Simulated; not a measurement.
Molecular dynamics on a 2×2×1 supercell (16 atoms) of LiBr (wurtzite), relaxed with r2SCAN. Forces come from PBEsol: constant energy and volume (NVE), velocities drawn at 1300 K, steps of 1 fs. Computed, non-magnetic; the trajectory is short and the cell small, so nothing here is a converged average. The structure comes from a prototype and may be hypothetical.

```yaml
crystal:
  lattice:
    - [8.3154959047, 1.0e-10, 0.0]
    - [-4.1577479524, 7.2014306985, 0.0]
    - [0.0, 0.0, 6.6866728807]
  atoms:
    - { symbol: Li, position: [0.1666666667, 0.3333333333, -0.0022693052] }
    - { symbol: Li, position: [0.3333333333, 0.1666666667, 0.4977306948] }
    - { symbol: Br, position: [0.1666666667, 0.3333333333, 0.3772693052] }
    - { symbol: Br, position: [0.3333333333, 0.1666666667, 0.8772693052] }
    - { symbol: Li, position: [0.1666666667, 0.8333333333, -0.0022693052] }
    - { symbol: Li, position: [0.3333333333, 0.6666666667, 0.4977306948] }
    - { symbol: Br, position: [0.1666666667, 0.8333333333, 0.3772693052] }
    - { symbol: Br, position: [0.3333333333, 0.6666666667, 0.8772693052] }
    - { symbol: Li, position: [0.6666666667, 0.3333333333, -0.0022693052] }
    - { symbol: Li, position: [0.8333333333, 0.1666666667, 0.4977306948] }
    - { symbol: Br, position: [0.6666666667, 0.3333333333, 0.3772693052] }
    - { symbol: Br, position: [0.8333333333, 0.1666666667, 0.8772693052] }
    - { symbol: Li, position: [0.6666666667, 0.8333333333, -0.0022693052] }
    - { symbol: Li, position: [0.8333333333, 0.6666666667, 0.4977306948] }
    - { symbol: Br, position: [0.6666666667, 0.8333333333, 0.3772693052] }
    - { symbol: Br, position: [0.8333333333, 0.6666666667, 0.8772693052] }
kpoints:
  mp_grid: { grid: [3, 3, 2] }
hamiltonian:
  xc: pbesol
scf:
  occupations: { method: fermi_dirac, width: 0.112 }
md:
  ensemble: nve
  temperature: 1300
  timestep: 1.0
  n_steps: 40
  initial_velocities: maxwell_boltzmann
  seed: 59
```

Command: `dft run input.yaml --threads 4 --pin off --max-ram 3686MiB --backend cpu --events-out ev --progress --plain --runs-dir out`.

Task: What wall time did it need on 4 threads of Arm Neoverse V2 (shared host), load about 0.5 per core, and how much host memory at the peak?

Result: About 110 s, with a peak of 0.91 GiB.

```tsv
step	t (fs)	T (K)	free energy F from step 0 (meV/atom)	kinetic energy (meV/atom)	largest force (eV/Å)
0	0	1300	0.0	157.5	0.00
1	1	1298	0.3	157.3	0.07
2	2	1291	1.1	156.5	0.14
3	3	1280	2.4	155.2	0.23
4	4	1265	4.2	153.3	0.32
5	5	1246	6.6	151.0	0.42
6	6	1223	9.4	148.2	0.53
7	7	1195	12.7	144.9	0.64
8	8	1165	16.4	141.2	0.77
9	9	1131	20.5	137.1	0.90
10	10	1095	24.9	132.6	1.03
11	11	1056	29.6	128.0	1.17
12	12	1016	34.5	123.1	1.31
13	13	975	39.4	118.1	1.44
14	14	934	44.4	113.2	1.57
15	15	894	49.2	108.3	1.69
16	16	856	53.9	103.7	1.79
17	17	820	58.2	99.4	1.87
18	18	789	62.0	95.6	1.93
19	19	761	65.4	92.2	1.96
20	20	738	68.2	89.4	1.96
21	21	720	70.4	87.2	1.94
22	22	707	72.0	85.6	1.89
23	23	698	73.0	84.6	1.82
24	24	694	73.4	84.2	1.72
25	25	695	73.4	84.2	1.60
26	26	698	73.0	84.6	1.48
27	27	704	72.3	85.3	1.34
28	28	712	71.3	86.2	1.20
29	29	721	70.2	87.3	1.16
30	30	730	69.1	88.5	1.14
31	31	740	67.9	89.6	1.11
32	32	748	66.9	90.7	1.07
33	33	756	65.9	91.7	1.03
34	34	763	65.1	92.5	0.99
35	35	769	64.4	93.1	0.96
36	36	773	63.9	93.6	0.97
37	37	775	63.7	93.9	0.97
38	38	776	63.6	94.0	0.97
39	39	775	63.6	93.9	0.97
40	40	773	63.9	93.7	0.97
```

The temperature starts at 1300 K, is lowest at step 24 (694 K, 24 fs) and ends at 773 K. The atoms start on their lattice sites with kinetic energy alone, so much of it first passes into potential energy. The conserved energy stays within 0.07 meV an atom. By the last step the atoms have moved 0.33 Å in the root mean square, the drift of the whole cell taken out, 0.65 Å at most.

Positions (Å) and forces (eV/Å) at step 40:
```
Li   0.132   1.790   0.151     0.158   0.466   0.144
Li   2.107   1.162   3.324    -0.135  -0.246  -0.006
Br   0.149   2.501   2.680    -0.551  -0.668  -0.432
Br   2.345   1.214   5.849    -0.192  -0.181  -0.014
Li  -2.076   5.945  -0.254     0.128   0.106   0.290
Li   0.561   4.554   3.653    -0.255   0.210  -0.158
Br  -2.320   5.960   2.451     0.552   0.382  -0.230
Br  -0.033   4.723   5.891     0.280  -0.079   0.436
Li   4.474   2.365  -0.237    -0.578   0.256   0.426
Li   5.817   1.192   3.188     0.234   0.198   0.100
Br   3.842   2.677   2.516     0.517  -0.537  -0.265
Br   6.303   1.116   5.877     0.380  -0.458  -0.255
Li   2.232   5.852   0.002    -0.334  -0.055  -0.074
Li   4.076   4.942   3.264     0.046  -0.048   0.271
Br   2.059   6.003   2.492    -0.119   0.463  -0.092
Br   4.226   4.700   5.813    -0.131   0.190  -0.141
```
